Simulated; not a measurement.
**Relaxing potassium (hcp)**

All numbers below come from DFT, r2SCAN, plane waves (500 eV) with PAW, scalar-relativistic. The PAW files were generated under PBE, with cores re-solved for the functional.

k-point mesh 8×8×4, Fermi-Dirac smearing 0.1 eV, no spin polarisation. Cell and atoms relax.

Starting structure:

```cif
data_structure
_symmetry_space_group_name_H-M 'P 1'
_symmetry_Int_Tables_number 1
_cell_length_a 4.6549
_cell_length_b 4.6549
_cell_length_c 7.6015
_cell_angle_alpha 90.000
_cell_angle_beta 90.000
_cell_angle_gamma 120.000
_cell_volume 142.65
loop_
_atom_site_label
_atom_site_type_symbol
_atom_site_fract_x
_atom_site_fract_y
_atom_site_fract_z
_atom_site_occupancy
K1 K 0.33333 0.66667 0.25000 1
K2 K 0.66667 0.33333 0.75000 1
```

What cell does the relaxation end in?

P6_3/mmc with a = 4.765 Å, c = 7.782 Å (c/a = 1.633); 76.52 Å³ per atom against 71.32 at the start (7.3 %).

How much energy does the relaxation gain?

5.0 meV per atom.

Path of the relaxation (the plane waves are chosen anew near the end, which can shift the energy a little):

| step | E − E(final) (meV/atom) | V (Å³/atom) | P (GPa) | max force (eV/Å) |
| --- | --- | --- | --- | --- |
| 0 | 5.02 | 71.323 | 0.30 | 0.000 |
| 1 | 3.80 | 72.035 | 0.26 | 0.000 |
| 2 | 0.16 | 76.518 | 0.02 | 0.000 |
| 3 | 0.00 | 76.518 | 0.02 | 0.000 |

Cost: the r2SCAN relaxation behind this (2 atoms in its input) took 41 s on one thread of Intel Xeon Platinum 8259CL (Skylake/Cascade Lake). Launch command: `dft run input.yaml --threads 1 --pin off --max-ram 3584MiB --backend cpu --events-out ev --progress --plain --runs-dir out`. The host was shared, so the time is rough. The program was a development build.
